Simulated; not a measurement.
# What a trial cell of CaHOs relaxes into

Method: DFT PBE, scalar-relativistic, plane waves, PAW. Cutoff 420 eV, Gaussian smearing, Γ-centred meshes. Cell and atoms relax first on a coarse mesh and then on a finer one. In between, the cell is made exact in the group found at 0.06 Å. In metals the finer mesh still leaves noise of several meV/atom or more. The steps can't lower the symmetry of their start. Collinear spin is switched on along the way, since trial moments persisted in a coarse test.

The guess for CaHOs was made by a generator: random cell by space group and Wyckoff sites (P4/mmm, No. 123). Lengths were set from tabulated atomic sizes, so they are only a guess.

```xyz
3
Lattice="3.0865 0.0000 0.0000 0.0000 3.0865 0.0000 0.0000 0.0000 4.9593" Properties=species:S:1:pos:R:3 pbc="T T T"
Ca    0.0000    0.0000    0.0000
H     1.5432    1.5432    0.0000
Os    0.0000    0.0000    2.4796
```

Energies over the elements count from the elements' standard structures at the same level (H₂ as a molecule), with no fitted energy shifts.

**Question.** Which structure results?

**Answer.** The symmetry stays P4/mmm (No. 123). The volume per atom shrinks by 0.9 %, from 15.7 to 15.6 Å³. The shortest distance goes from 2.18 Å (Ca–H) to 1.99 Å (Ca–H). The ratio c/a of the conventional cell changes by a factor of 1.30. The energy falls by about 0.51 eV/atom (the start's value is from the coarse mesh). Conventional cell: a = 2.817 Å, c = 5.902 Å. Ca has 4 H at 1.99 Å, 4 Ca at 2.82 Å and 2 Os at 2.95 Å; around H lie 4 Ca at 1.99 Å; around Os lie 4 Os at 2.82 Å and 2 Ca at 2.95 Å.

```
CELL_PARAMETERS angstrom
2.81702 0.00000 0.00000
0.00000 2.81702 0.00000
0.00000 0.00000 5.90185
ATOMIC_POSITIONS crystal
Ca 0.00000 0.00000 0.00000
H 0.50000 0.50000 0.00000
Os 0.00000 0.00000 0.50000
```

**Question.** How does it come out in energy, and is it a metal?

**Answer.**

| Quantity | Value |
| --- | --- |
| Formation energy | +0.89 eV/atom |
| Gap on the 16×16×8 mesh of the 3-atom cell | 0 eV (a metal) |
| Net moment per atom | 0.00 μB |
| Moment by site | all under 0.1 μB |

It can't be a ground state, since the elements alone are lower.

The last run used collinear spin and Gaussian smearing of 0.10 eV. These runs have no spin–orbit coupling, which can matter for Os. With hydrogen, zero-point motion can shift formation energies by some tens of meV/atom. Symmetry constrained the relaxation, so the result can be a saddle point. In all, the 4 runs took 3.6 min on 1 thread of Intel(R) Xeon(R) Platinum 8175M CPU @ 2.50GHz (Skylake/Cascade Lake) (shared host). Another cell of CaHOs relaxed alike but without spin, in P-6m2, lies 0.51 eV/atom lower, so this cell isn't the stable form at this level. Site moments count only spheres around the atoms; the net moment includes the space between them.
